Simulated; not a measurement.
Electric field gradients in LiNbO3 under strain

The cell is a COD entry, relaxed with PBE at fixed cell and then changed (z compressed by 3 %, ions relaxed).

```
Li Nb O
1.0
     2.56890    1.48316    4.36458
    -2.56890    1.48316    4.36458
     0.00000   -2.96631    4.36458
Li Nb O
2 2 6
Cartesian
  0.0000 0.0000 9.8203
  0.0000 0.0000 3.2734
  0.0000 0.0000 6.5469
  0.0000 0.0000 0.0000
  -0.6807 1.4832 7.6380
  -0.9441 -1.3310 7.6380
  1.6248 -0.1521 7.6380
  0.9441 1.3310 5.4557
  0.6807 -1.4832 5.4557
  -1.6248 0.1521 5.4557
```

Atom numbers follow the list; atoms alike are taken as one site, whose name carries the number of the first.

Method: Kohn–Sham DFT, PBE, plane waves and PAW, scalar-relativistic, 420 eV cutoff, Γ-centred 7×7×7 k-points, Fermi–Dirac smearing 0.02 eV.

V_zz is the principal component of the electric field gradient with the largest magnitude, η = (V_xx − V_yy)/V_zz and C_Q = eQV_zz/h.

7Li: I = 3/2, Q = -40.10 mb; Nb-93: I = 9/2, Q = -320.0 mb; ¹⁷O: I = 5/2, Q = -25.58 mb. Nuclear quadrupole moments: year-2017 set (Pyykkö).

Q: What field gradients does the calculation give at each kind of site?

A: 

| site | atoms (order as listed) | first shell | V_zz (10²¹ V/m²) | η | C_Q (MHz) |
| --- | --- | --- | --- | --- | --- |
| Li | 1, 2 | 3 O at 1.89 Å; also 6 O at 2.72 Å | 0.28 | 0.00 | -0.276 |
| Nb | 3, 4 | 6 O at 1.96 Å | 2.64 | 0.00 | -20.4 |
| O | 5, 6, 7, 8, 9, 10 | 1 Li at 1.89 Å, 2 Nb at 1.96 Å; also 2 Li at 2.72 Å | -0.68 | 0.91 | 0.418 |

An axis of threefold or higher order runs through Li and Nb, so V_zz lies along it and η is zero.

This high-symmetry form of LiNbO3 is unstable when cold, to polar shifts of Li and Nb. The symmetry of the cell holds that distortion back, wholly or in part, and it would change the field gradients, the more the larger the distortion. Without spin–orbit coupling (the program notes it for Nb) the gradients can shift by some per cent, and by up to a factor of two, as the program warns. With these PAW files V_zz is typically within 2 to 3 % of all-electron values, but misses above 10 % occur on Li. At this changed cell the PBE pressure is 15 GPa.

The relaxation (4 steps) took 11 s of wall time (39 s of CPU time) and 0.55 GiB at its peak, on 4 threads of Arm Neoverse V1 (aarch64; 8 cores open to the job, memory cap 8.0 GiB, no GPU), a shared host with a load of 0.4 a core.
